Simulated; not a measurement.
## Relaxing NbSi₃

All numbers below come from DFT PBE, scalar-relativistic, plane waves, PAW. Cutoff 420 eV, Γ-centred k mesh, Gaussian smearing, no spin polarisation in the final step.

The start puts NbSi₃ on the BiF3 (D0_3) structure type (Fm-3m, No. 225), with Nb in place of Bi, Si in place of F, at a guessed volume.

```
CELL_PARAMETERS angstrom
0.00000 3.25786 3.25786
3.25786 0.00000 3.25786
3.25786 3.25786 0.00000
ATOMIC_POSITIONS crystal
Nb 0.00000 0.00000 0.00000
Si 0.50000 0.50000 0.50000
Si 0.25000 0.25000 0.25000
Si 0.75000 0.75000 0.75000
```

Steps on the 4×4×4 mesh (4 atoms). 5 of 5 steps are shown, and the free energy counts from the last. Trial steps that were taken back and renewals of the plane-wave basis can be among the rows.

```
step  ΔF (meV/atom) V (Å³/atom) P (GPa)
   1           62.2        17.29    -9.80
   2            6.3        14.88     4.26
   3            0.2        15.54    -0.90
   4           -0.2        15.42    -0.11
   5            0.0        15.42    -0.13
```

A final relaxation ran on a 14×14×14 mesh. The relaxed crystal, Fm-3m (No. 225):

```
Nb Si
1.0
     0.00000    3.12843    3.12843
     3.12843    0.00000    3.12843
     3.12843    3.12843    0.00000
Nb Si
1 3
Cartesian
  0.0000 0.0000 0.0000
  3.1284 3.1284 3.1284
  1.5642 1.5642 1.5642
  4.6926 4.6926 4.6926
```

```
Volume per atom          : 15.31 Å³
Density                  : 4.80 g/cm³
Energy over the elements : 0.39 eV/atom
Gap on the 14×14×14 mesh : 0 eV (a metal)
```

Energies over the elements count from the elements' standard structures at the same level, with no empirical corrections.

The final run used a 14×14×14 mesh on its 4-atom cell and 0.10 eV smearing. For metals, differences of a few meV/atom aren't resolved.

A structure relaxed within its symmetry needn't be a true minimum.

Cost: 4 runs of about 0.54 core-minutes in all, on Intel Xeon Platinum 8488C (Sapphire Rapids) (shared hosts).